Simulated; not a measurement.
**ZrOs (CsCl-type structure)**

**The experiment.** The Crystallography Open Database holds a cell as deposited of cubic ZrOs (space group Pm-3m), temperature not stated (1959): a = 3.263 Å, 17.37 Å³/atom.

Method: PBE, scalar-relativistic; no spin polarisation; PAW, 420 eV, Γ-centred 10×10×10 mesh, 0.05 eV Gaussian smearing. The datasets are the program's generated set soft_2.

```
Zr Os
1.0
     3.28107    0.00000    0.00000
     0.00000    3.28107    0.00000
     0.00000    0.00000    3.28107
Zr Os
1 1
Direct
  0.00000 0.00000 0.00000
  0.50000 0.50000 0.50000
```

The start was a prototype's sites filled with these elements; the Crystallography Open Database holds the compound in this structure.

The geometry was relaxed with PBE and stays fixed; the gap of the first row includes a band path, the others are on their meshes. A negative pressure means that the level wants a smaller cell.

```tsv
level	k-mesh	gap (eV)	P (GPa)	rough cost (core-min)
PBE	10×10×10	metal	0.0	–
r²SCAN	10×10×10, 500 eV	metal	-2.0	0.12
PBEsol	10×10×10	metal	-6.8	0.06
PBE with spin–orbit coupling	10×10×10	metal	0.2	0.4
```

(1) Give the gap and the pressure for LDA (10×10×10).

Answer:

(1) Gap zero (metallic), pressure -11.0 GPa; cost of the order of 3 core-seconds.

**Why the levels differ.**

To first order a pressure P at this geometry moves the equilibrium volume by ΔV/V ≈ P/B0, with B0 = 211 GPa from PBE's equation of state: r²SCAN −2.02/210.7 = −1.0 %, about 17.5 Å³/atom; PBEsol −6.82/210.7 = −3.2 %, about 17.1 Å³/atom; LDA −10.96/210.7 = −5.2 %, about 16.7 Å³/atom (from 17.66). These are estimates, not relaxations.

The database's cell has 17.37 Å³/atom; among these estimates r²SCAN comes closest.

The pressures rise from LDA over PBEsol to PBE. The gradient terms favour an uneven density and so weaken the binding; PBEsol's are smaller than PBE's, and LDA has none.

**Against experiment.** PBE gives 3.281 Å and 17.66 Å³/atom, +1.7 % in volume (+0.6 % in length) from the database's cell. PBE usually overestimates volumes by a few per cent. Spin–orbit coupling, left out, also moves the volume of such heavy elements' compounds.

Pressures are a third of the stress tensor's trace; costs are rough, on shared cores (Arm Neoverse V1).

ZrOs is metallic at every level, as expected for an intermetallic whose Zr 4d and Os 5d states form broad, overlapping bands. Pairing an early with a late transition metal brings the combined d band close to half filling, where mostly bonding states are occupied. This probably accounts for much of the stiffness, 211 GPa, which lies between those of soft zirconium and very stiff osmium. Some charge transfer towards the more electronegative osmium is likely, but the bonding remains mainly metallic and covalent.

Spin–orbit coupling changes the pressure only from 0.0 to 0.2 GPa, so its omission doesn't explain PBE's overestimate of the volume; the small shift even points towards a larger cell. The Os 5d band is wide compared with the spin–orbit splitting, which mostly redistributes states within it and barely alters the net bonding.

The measured volume lies between the r²SCAN and PBEsol estimates. Since thermal expansion and a slight deviation from ideal composition could shift the experimental value, r²SCAN's closer match doesn't establish it as the better functional here.
